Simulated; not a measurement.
These are results of DFT PBE, scalar-relativistic, plane waves, PAW, not measurements. All cells share a 420 eV cutoff and Γ-centred k meshes spaced at most about 0.3 Å⁻¹ (about 0.25 or finer for metals, 2π included). Spin is collinear in cells that carry moments; the others ran without spin or lost their moments.

Each guess is relaxed in cell and atoms at zero pressure, on a coarse mesh first where it starts far from rest and then on a converged one. The steps can't lower the symmetry of the start, but it can rise. Energies are static (0 K, no zero-point motion).

Two unrelaxed guesses for MoF:

Guess 1. (collinear spin from parallel moments)

```xyz
4
Lattice="0.0000 3.1558 3.1558 3.1558 0.0000 3.1558 3.1558 3.1558 0.0000" Properties=species:S:1:pos:R:3 pbc="T T T"
Mo    0.0000    0.0000    0.0000
Mo    1.5779    1.5779    1.5779
F     3.1558    3.1558    3.1558
F     4.7337    4.7337    4.7337
```

Guess 2. (collinear spin from parallel moments)

```xyz
2
Lattice="3.0830 0.0000 0.0000 0.0000 3.0830 0.0000 0.0000 0.0000 3.0830" Properties=species:S:1:pos:R:3 pbc="T T T"
Mo    1.5415    1.5415    1.5415
F     0.0000    0.0000    0.0000
```

Task: Where do they end, and which end is lower?

Result: Guess 1 ends lower, by 0.46 eV/atom. Guess 1: Fd-3m at 15.7 Å³/atom → Fd-3m at 12.7 Å³/atom; Guess 2: Pm-3m at 14.7 Å³/atom → Pm-3m (caesium chloride type) at 12.9 Å³/atom. Counting F atoms around Mo (those within 1.25 times the shortest such distance or 1.15 times the sum of covalent radii, 1.27 where that leaves under three; a plus sign parts nearer from farther groups; the shortest distance is added where it exceeds 1.18 times the sum of covalent radii), the end of guess 1 has Mo 4+6 from 2.5 Å and the end of guess 2 has Mo 8 from 2.6 Å. End of guess 1. Conventional cell: a = 5.872 Å. Mo is surrounded by 4 F at 2.54 Å, 4 Mo at 2.54 Å and 6 F at 2.94 Å; F has 4 F at 2.54 Å, 4 Mo at 2.54 Å and 6 Mo at 2.94 Å. End of guess 2. Conventional cell: a = 2.955 Å. Around Mo lie 8 F at 2.56 Å and 6 Mo at 2.95 Å; F has 8 Mo at 2.56 Å and 6 F at 2.95 Å.

Ends held by symmetry can be saddle points. Neither end is the lowest form computed: that has space group P-6m2 (No. 187) and lies 0.38 eV/atom below the better end. The magnetic state reached may not be the lowest. Some structure types and database cells were kept out of the candidates from the start, so a known form may be missing.
